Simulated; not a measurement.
**Levels of theory for InP (4H polytype)**

All numbers come from a plane-wave code. (Calculated; non-magnetic; the phase may be known or hypothetical.)

InP (4H polytype), relaxed with r2SCAN. In is surrounded by 4 P at 2.56 Å; P is surrounded by 4 In at 2.56 Å.

Space group P6_3mc (No. 186). a = 4.174 Å, b = 4.174 Å, c = 13.664 Å, α = 90.00°, β = 90.00°, γ = 120.00°
```tsv
atom	site	symmetry	x	y	z
In	2a	3m.	0.0000	0.0000	0.0001
In	2b	3m.	0.3333	0.6667	0.2500
P	2a	3m.	0.0000	0.0000	0.1872
P	2b	3m.	0.3333	0.6667	0.4377
```

Relaxed lattice by functional, symmetry kept:
```
functional  k mesh  a (Å)   c (Å)  volume (Å³/atom)
       PBE   6×6×2  4.210  13.780             26.43
    r2SCAN   6×6×2  4.174  13.664             25.77
```

Gaps on the r2SCAN cell, each the least over its mesh and the special points:
```
  level   k mesh  gap (eV)    kind  edges  least direct gap (eV)
    PBE  12×12×2      0.62  direct      Γ                   0.62
PBE+SOC  12×12×2      0.59  direct      Γ                   0.59
 r2SCAN  12×12×2      1.06  direct      Γ                   1.06
  HSE06    6×6×2      1.39  direct      Γ                   1.39
   PBE0    6×6×2      1.99  direct      Γ                   1.99
```
PBE, PBE+SOC: smearing of 0.02 eV; the others have fixed occupations.
Wave cutoffs: 420 eV, 500 eV (r2SCAN).

With HSE06 the gap is 1.39 eV and direct, at Γ. Spin-orbit coupling changes the PBE gap by -0.03 eV, to 0.59 eV.

r2SCAN covers 58 % of the step from PBE to HSE06. Spin-orbit coupling moves the least or the direct gap by up to 0.03 eV, so it can be left out where a tenth of an eV counts. Among these functionals the gap stays direct.

r2SCAN (ground state on 6×6×2): The electronic dielectric tensor ε∞ is 9.51 along x and y, 9.59 along z. Born charges, averaged over directions: In +2.55, P -2.56 to -2.54 e. The program notes that the ground state's band table doesn't vouch for all the bands that the response reads.

Only the levels marked +SOC include spin-orbit coupling.

The meshes of the hybrids are coarse, so their gaps aren't converged to the digits shown.

Run times: 8 timed runs behind this (inputs of 8 atoms) took 15 s to 3 min of wall time each (median 28 s), on 2 threads of AMD EPYC 7R13 (Zen 3), plus one NVIDIA H100 GPU for 4 of the runs. Of these: PBE relaxation, 15 s on 2 threads; PBE band structure, 23 s on 2 threads; r2SCAN single point, 27 s on 2 threads; r2SCAN relaxation, 29 s on 2 threads; HSE06 single point, 96 s on one NVIDIA H100 GPU, with 2 threads; PBE0 single point, 1.8 min on one NVIDIA H100 GPU, with 2 threads. This isn't a like-for-like benchmark. The hosts were shared, so the times are rough. The program was a development build.
